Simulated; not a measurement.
## ZnCd3S4: balancing the decomposition

Level of theory: DFT PBE, scalar-relativistic, plane waves, PAW. All cells share a 420 eV cutoff and Γ-centred k meshes spaced at most about 0.3 Å⁻¹ (2π included). No spin polarisation.

Formation energies are uncorrected and refer to the elements' standard structures at the same level.

All energies are static (0 K, no zero-point motion). The reference form of S is held partly by dispersion forces, which this level lacks.

A trial structure of ZnCd3S4 (reached from: Zn/Cd ordered on a cell of ZnS; relaxed: space group P3m1 (No. 156), a = 4.099 Å, c = 13.489 Å) has a formation energy of -0.676 eV/atom. At its composition the lowest mixture among the elements and 9 reference phases computed alike (others may be missing) consists of these:

```
       phase  source  ΔE_f (eV/atom)
CdS (P6_3mc)     COD          -0.660
 ZnS (F-43m)     COD          -0.822
```

Task: Write the balanced decomposition and find its energy per atom, per formula unit and per mole of formula units.

Result: Balancing Zn, Cd and S gives ZnCd3S4 → 3 CdS + ZnS. The left side holds 8 atoms, and the products take 6/8 (CdS) and 2/8 (ZnS) of them. The mixture therefore lies at 6/8 × (-0.660) + 2/8 × (-0.822) = -0.701 eV/atom. The reaction energy is -0.701 − (-0.676) = -0.025 eV/atom. Times 8 atoms that is -0.200 eV per ZnCd3S4, and times 96.485 it is -19 kJ per mole of ZnCd3S4. Decomposition is downhill, so the trial structure is unstable against this mixture. A margin this small is within the errors of the functional.
